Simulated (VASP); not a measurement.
# C3OH4 in VASP: relaxation of the atoms with PBE+D3(BJ)

Aim: the relaxation of the atoms of C3OH4 with PBE+D3(BJ).

Everything below comes from runs of VASP 6.6.1. Logs are shortened: lines on timing, memory, paths and dates and some standing lists are left out, and cuts for length are marked.

### 1 Starting point

The cell holds a molecule in a box, 8 atoms: a = 14.309 Å, b = 14.809 Å, c = 15.309 Å, α = 90.00°, β = 90.00°, γ = 90.00°.

### 2 Relaxation of the atoms, PBE+D3(BJ)

INCAR reads:

```
SYSTEM = H4C3O
PREC     = Accurate       ! precision mode
ENCUT    = 400            ! plane-wave cutoff, eV
EDIFF    = 1E-7           ! SCF threshold, eV
ISMEAR   = 0              ! smearing method
SIGMA    = 0.01           ! smearing width, eV
LREAL    = .False.        ! projectors in reciprocal space
LASPH    = .True.         ! aspherical terms in the spheres
NELM     = 80             ! most SCF steps
ALGO     = Normal         ! electronic algorithm
ISIF     = 2              ! what is computed and relaxed
LWAVE    = .False.        ! write WAVECAR
LCHARG   = .False.        ! write CHGCAR
GGA      = PE             ! functional
IVDW     = 12             ! dispersion correction
IBRION   = 2              ! ionic algorithm
NSW      = 120            ! ionic steps
EDIFFG   = -0.03          ! ionic threshold
ISYM     = 0
```

KPOINTS reads:

```
regular mesh
0
Gamma
  1 1 1
  0 0 0
```

POSCAR reads:

```
H4C3O
1.0
   14.3087968257      0.0000000000      0.0000000000
    0.0000000000     14.8087968257      0.0000000000
    0.0000000000      0.0000000000     15.3087968257
C O H
3 1 4
Selective dynamics
Direct
    0.5388529785      0.4989748382      0.4291853743  F F F
    0.5139631746      0.4725488570      0.5087260481  T T T
    0.4528328396      0.5270762972      0.5644559019  T T T
    0.4280802985      0.5066122166      0.6369280059  T T T
    0.5838069121      0.4589690024      0.3881300847  T T T
    0.5147482138      0.5621853720      0.4023582624  T T T
    0.5377143620      0.4093657668      0.5362933606  T T T
    0.4300012209      0.5912786222      0.5339229621  T T T
```

Potentials or basis: VASP PAW PBE potentials, release 64 (C, O, H).

Started as:

```bash
> cat potpaw_PBE.64/C/POTCAR potpaw_PBE.64/O/POTCAR potpaw_PBE.64/H/POTCAR > POTCAR
> mpirun -np 1 vasp_gam > vasp.out
```

OUTCAR:

```text
SYSTEM = H4C3O
   PREC = Accurate
   ENCUT = 400
   EDIFF = 1E-7
   ISMEAR = 0
   LREAL = .False.
   LASPH = .True.
   NELM = 80
   ISIF = 2
   GGA = PE
   IVDW = 12
   IBRION = 2
   NSW = 120
   EDIFFG = -0.03
   ISYM = 0
 IVDW          = 12

 ion  position               nearest neighbor table
   1  0.539  0.499  0.429-   5 1.08   6 1.08   2 1.33
   2  0.514  0.473  0.509-   7 1.08   1 1.33   3 1.46
   3  0.453  0.527  0.564-   8 1.11   4 1.20   2 1.46
   4  0.428  0.507  0.637-   3 1.20
   5  0.584  0.459  0.388-   1 1.08
   6  0.515  0.562  0.402-   1 1.08
   7  0.538  0.409  0.536-   2 1.08
   8  0.430  0.591  0.534-   3 1.11

IMPORTANT INFORMATION: All symmetrisations will be switched off!
NOSYMM: (Re-)initialisation of all symmetry stuff for point group C_1.

----------------------------------------------------------------------------------------

                                     Primitive cell

  volume of cell :    3243.8738

  direct lattice vectors                    reciprocal lattice vectors
    14.308796826  0.000000000  0.000000000     0.069887078  0.000000000  0.000000000
     0.000000000 14.808796826  0.000000000     0.000000000  0.067527431  0.000000000
     0.000000000  0.000000000 15.308796826     0.000000000  0.000000000  0.065321920

  length of vectors
    14.308796826 14.808796826 15.308796826     0.069887078  0.067527431  0.065321920

  position of ions in fractional coordinates (direct lattice)
     0.538852979  0.498974838  0.429185374
     0.513963175  0.472548857  0.508726048
     0.452832840  0.527076297  0.564455902
     0.428080298  0.506612217  0.636928006
     0.583806912  0.458969002  0.388130085
     0.514748214  0.562185372  0.402358262
     0.537714362  0.409365767  0.536293361
     0.430001221  0.591278622  0.533922962

  ion indices of the primitive-cell ions
   primitive index   ion index
                 1           1
                 2           2
                 3           3
                 4           4
                 5           5
                 6           6
                 7           7
                 8           8

----------------------------------------------------------------------------------------

 KPOINTS: regular mesh

Automatic generation of k-mesh.
 Grid dimensions read from file:
 generate k-points for:    1    1    1

 Generating k-lattice:

[... 27 lines left out ...]
 SYSTEM =  H4C3O
   PREC   = accura    normal or accurate (medium, high low for compatibility)
   ISTART =      0    job   : 0-new  1-cont  2-samecut
   ICHARG =      2    charge: 1-file 2-atom 10-const
   ISPIN  =      1    spin polarized calculation?
   LNONCOLLINEAR =      F non collinear calculations
   LSORBIT =      F    spin-orbit coupling
   LASPH  =      T    aspherical Exc in radial PAW
   ENCUT  =  400.0 eV  29.40 Ry    5.42 a.u.  23.33 24.15 24.96*2*pi/ulx,y,z
   NELM   =     80;   NELMIN=  2; NELMDL= -5     # of ELM steps
   EDIFF  = 0.1E-06   stopping-criterion for ELM
   LREAL  =      F    real-space projection
   EDIFFG = -.3E-01   stopping-criterion for IOM
   NSW    =    120    number of steps for IOM
   IBRION =      2    ionic relax: 0-MD 1-quasi-New 2-CG
   NFREE  =      1    steps in history (QN), initial steepest desc. (CG)
   ISIF   =      2    stress and relaxation
   ISYM   =      0    0-nonsym 1-usesym 2-fastsym
   POTIM  = 0.5000    time-step for ionic-motion
   TEBEG  =    0.0;   TEEND  =   0.0 temperature during run
   PSTRESS=    0.0 pullay stress
   NELECT =      22.0000    total number of electrons
   NUPDOWN=      -1.0000    fix difference up-down
   EMIN   =  10.00;   EMAX   =-10.00  energy-range for DOS
   EFERMI =   0.00;   METHOD = LEGACY
   ISMEAR =     0;   SIGMA  =   0.01  broadening in eV -4-tet -1-fermi 0-gaus
   EFERMI_NEDOS =   21; number of points for ismear=-14 and -15
   IALGO  =     38    algorithm
   IMIX   =      4    mixing-type and parameters
     AMIX     =   0.40;   BMIX     =  1.00
     AMIX_MAG =   1.60;   BMIX_MAG =  1.00
  volume/ion in A,a.u.               =     405.48      2736.34
  Fermi-wavevector in a.u.,A,eV,Ry     =   0.309881  0.585589  1.306513  0.096026
  Thomas-Fermi vector in A             =   1.187001
   LORBIT       =      0    0 simple, 1 ext, 2 COOP (PROOUT), +10 PAW based schemes
   GGA     = PE    functional components
   LHFCALC =     F    Hartree Fock is set to
   AEXX    =    0.0000 exact exchange contribution
   IVDW    =    12    specifies the selected vdW correction
   LEPSILON=     F    determine dielectric tensor
   LRPA    =     F    only Hartree local field effects (RPA)
 conjugate gradient relaxation of ions
 non-spin polarized calculation
 Gauss-broadening in eV      SIGMA  =   0.01
  energy-cutoff  :      400.00
  volume of cell :     3243.87
 maximum number of plane-waves:     29472
 NGX is ok and might be reduce to    96
   NGX = 47   NGY = 49   NGZ = 49

--------------------------------------- Ionic step        1  -------------------------------------------

 number of electron      21.9999998 magnetization

 Free energy of the ion-electron system (eV)
  ---------------------------------------------------
  ext. energy  EPLUGINS =         0.00000000
  ---------------------------------------------------
  free energy    TOTEN  =       -47.34983729 eV

  energy without entropy =      -47.34983729  energy(sigma->0) =      -47.34983729

------------------------ aborting loop because EDIFF is reached ----------------------------------------

 Edisp (eV)   -0.12932

 E8    (eV) :    -0.0375
[... 123 lines left out ...]
  FREE ENERGIE OF THE ION-ELECTRON SYSTEM (eV)
  ---------------------------------------------------
  free  energy   TOTEN  =       -47.5039186650 eV

  energy  without entropy=      -47.5039186650  energy(sigma->0) =      -47.50391867

[... ionic steps 4 to 15 ...]

--------------------------------------- Ionic step       16  -------------------------------------------

 number of electron      21.9999999 magnetization

------------------------ aborting loop because EDIFF is reached ----------------------------------------
[... 87 lines left out ...]
--------------------------------------- Ionic step       18  -------------------------------------------

 number of electron      21.9999999 magnetization

 Free energy of the ion-electron system (eV)
  ---------------------------------------------------
  ext. energy  EPLUGINS =         0.00000000
  ---------------------------------------------------
  free energy    TOTEN  =       -47.39051503 eV

  energy without entropy =      -47.39051503  energy(sigma->0) =      -47.39051503

 E-fermi :  -5.8424     XC(G=0):  -0.4122

 val. band max:       -5.9082154589   @ k =   0.0000   0.0000   0.0000
 cond. band min:      -3.0018733971   @ k =   0.0000   0.0000   0.0000
 fundamental gap:      2.9063420618
 Fermi energy:        -5.8424488789

 k-point     1 :       0.0000    0.0000    0.0000
  band No.  band energies     occupation
      1     -26.0719      2.00000
      2     -19.9960      2.00000
      3     -16.0443      2.00000
      4     -14.0844      2.00000
      5     -11.6675      2.00000
      6     -11.5956      2.00000
[... 8 lines left out ...]
     15      -0.0368      0.00000
     16       0.2172      0.00000
[... 37 lines left out ...]
  FREE ENERGIE OF THE ION-ELECTRON SYSTEM (eV)
  ---------------------------------------------------
  free  energy   TOTEN  =       -47.5193608163 eV

  energy  without entropy=      -47.5193608163  energy(sigma->0) =      -47.51936082

 reached required accuracy - stopping structural energy minimisation
```

OSZICAR:

```text
N       E                     dE             d eps       ncg     rms          rms(c)
DAV:   1     0.154246836746E+03    0.15425E+03   -0.49891E+03    48   0.583E+02
DAV:   2     0.410366383142E+01   -0.15014E+03   -0.14997E+03    64   0.134E+02
DAV:   3    -0.473769807823E+02   -0.51481E+02   -0.51467E+02    48   0.837E+01
[... 270 lines left out ...]
DAV:   1    -0.473905089373E+02   -0.55881E-04   -0.58472E-03    32   0.634E-01    0.182E-02
DAV:   2    -0.473905107849E+02   -0.18476E-05   -0.97646E-05    40   0.747E-02    0.119E-02
DAV:   3    -0.473905119815E+02   -0.11966E-05   -0.42320E-06    40   0.183E-02    0.599E-03
DAV:   4    -0.473905149827E+02   -0.30012E-05   -0.27969E-06    32   0.128E-02    0.152E-03
DAV:   5    -0.473905150311E+02   -0.48444E-07   -0.45125E-07    40   0.511E-03
  18 F= -.47519361E+02 E0= -.47519361E+02  d E =-.651495E-04
```

CONTCAR:

```text
H4C3O
   1.00000000000000
    14.3087968257000000    0.0000000000000000    0.0000000000000000
     0.0000000000000000   14.8087968257000000    0.0000000000000000
     0.0000000000000000    0.0000000000000000   15.3087968257000000
  C               O               H
     3     1     4
Selective dynamics
Direct
     0.5388529785000031    0.4989748381999988    0.4291853742999976   F   F   F
     0.5140669665653861    0.4717582019586228    0.5094873062779619   T   T   T
     0.4526695097045970    0.5273800590560147    0.5644463980417417   T   T   T
     0.4273159627081081    0.5067710309473885    0.6382495997350400   T   T   T
     0.5843830206284060    0.4586029365646559    0.3874309285884867   T   T   T
     0.5138819463368607    0.5632469507779413    0.4027815165423997   T   T   T
     0.5380975584396094    0.4078179929546553    0.5373376178326221   T   T   T
     0.4294301136114306    0.5923310598846253    0.5337928424191459   T   T   T

  0.00000000E+00  0.00000000E+00  0.00000000E+00
  0.00000000E+00  0.00000000E+00  0.00000000E+00
  0.00000000E+00  0.00000000E+00  0.00000000E+00
  0.00000000E+00  0.00000000E+00  0.00000000E+00
  0.00000000E+00  0.00000000E+00  0.00000000E+00
  0.00000000E+00  0.00000000E+00  0.00000000E+00
  0.00000000E+00  0.00000000E+00  0.00000000E+00
  0.00000000E+00  0.00000000E+00  0.00000000E+00
```

Run time: 22 min. Hardware: 1 thread of Intel Xeon 6975P-C (Granite Rapids), shared host; peak memory 1.8 GiB.

Results:

```yaml
Free_energy: -47.5194 eV
Energy_gained_by_relaxing: 5.0 meV/atom
Ionic_steps: 18
Gap_between_the_frontier_levels: 2.91 eV
Dispersion_energy_per_atom: -0.016 eV
```

Step by step:
| step | energy change (eV) | largest force (eV/Å) | pressure (GPa) |
| --- | --- | --- | --- |
| 1 | 0.0000 | 1.7871 | 0.03 |
| 2 | 0.4970 | 7.1037 | -0.18 |
| 3 | -0.0248 | 0.5271 | -0.02 |
| 4 | -0.0248 | 0.4634 | -0.02 |
| 5 | -0.0350 | 0.3980 | -0.07 |
| 6 | -0.0372 | 0.2764 | -0.05 |
| 7 | -0.0369 | 0.4204 | -0.06 |
| 8 | -0.0389 | 0.2901 | -0.06 |
| 9 | -0.0395 | 0.1067 | -0.06 |
| 10 | -0.0395 | 0.1258 | -0.06 |
| 11 | -0.0396 | 0.1554 | -0.06 |
| 12 | -0.0397 | 0.0612 | -0.06 |
| 13 | -0.0399 | 0.0634 | -0.06 |
| 14 | -0.0400 | 0.0700 | -0.06 |
| 15 | -0.0400 | 0.0734 | -0.06 |
| 16 | -0.0401 | 0.0556 | -0.06 |
| 17 | -0.0401 | 0.0559 | -0.06 |
| 18 | -0.0402 | 0.0334 | -0.06 |

Final structure:
```yaml
crystal:
  lattice:
    - [14.30880, 0.00000, 0.00000]
    - [0.00000, 14.80880, 0.00000]
    - [0.00000, 0.00000, 15.30880]
  atoms:
    - { symbol: C, position: [0.53885, 0.49897, 0.42919] }
    - { symbol: C, position: [0.51407, 0.47176, 0.50949] }
    - { symbol: C, position: [0.45267, 0.52738, 0.56445] }
    - { symbol: O, position: [0.42732, 0.50677, 0.63825] }
    - { symbol: H, position: [0.58438, 0.45860, 0.38743] }
    - { symbol: H, position: [0.51388, 0.56325, 0.40278] }
    - { symbol: H, position: [0.53810, 0.40782, 0.53734] }
    - { symbol: H, position: [0.42943, 0.59233, 0.53379] }
```

Caveat: the cutoff is under 1.25 times the usual one of these potentials, so pressure, stress and relaxed cells hold a basis-set (Pulay) error; the standard files for N, O and F lose accuracy on very short bonds. As with any semilocal functional, this PBE gap is likely too small.
